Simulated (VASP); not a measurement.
**GeSe: single point with PBEsol**

Crystal: GeSe.

```
Ge Se
1.0
     0.00000    2.78056    2.78056
     2.78056    0.00000    2.78056
     2.78056    2.78056    0.00000
Ge Se
1 1
Direct
  0.00000 0.00000 0.00000
  0.50000 0.50000 0.50000
```

The cell was built by a generator and needn't be a form met in nature.

```yaml
Program: VASP 6.6.1
Task: single point
Functional: PBEsol
Potentials_or_basis: VASP PAW PBE potentials, release 64 (Ge_d, Se)
Cutoff: 520 eV
k_mesh: 6 × 6 × 6
Occupations: gaussian, width 0.01 eV
Spin: no spin polarisation
```

```yaml
Pressure: -0.1 GPa
Band_gap_on_the_k_mesh: 0.30 eV, direct
```

Levels at points of the mesh, in eV from the valence-band top:
```tsv
k point	band 7	band 8	band 9	band 10	band 11	band 12	band 13	band 14
(0.00, 0.00, 0.00)	-5.31	-2.35	-2.35	-2.35	4.21	4.21	4.21	5.92
(0.50, 0.00, 0.00)	-9.67	-2.11	-2.11	0.00	0.30	0.61	0.61	9.44
(0.50, 0.50, 0.00)	-7.31	-6.62	-4.29	-4.29	2.62	5.85	5.85	7.23
```

It took 10 s on 1 thread of Intel(R) Xeon(R) 6975P-C (Granite Rapids), with other jobs on the host, peak memory 0.16 GiB.

Caveat: the PAW data sets were made with another functional, which shifts forces and pressure a little. A k mesh can miss the band edges.
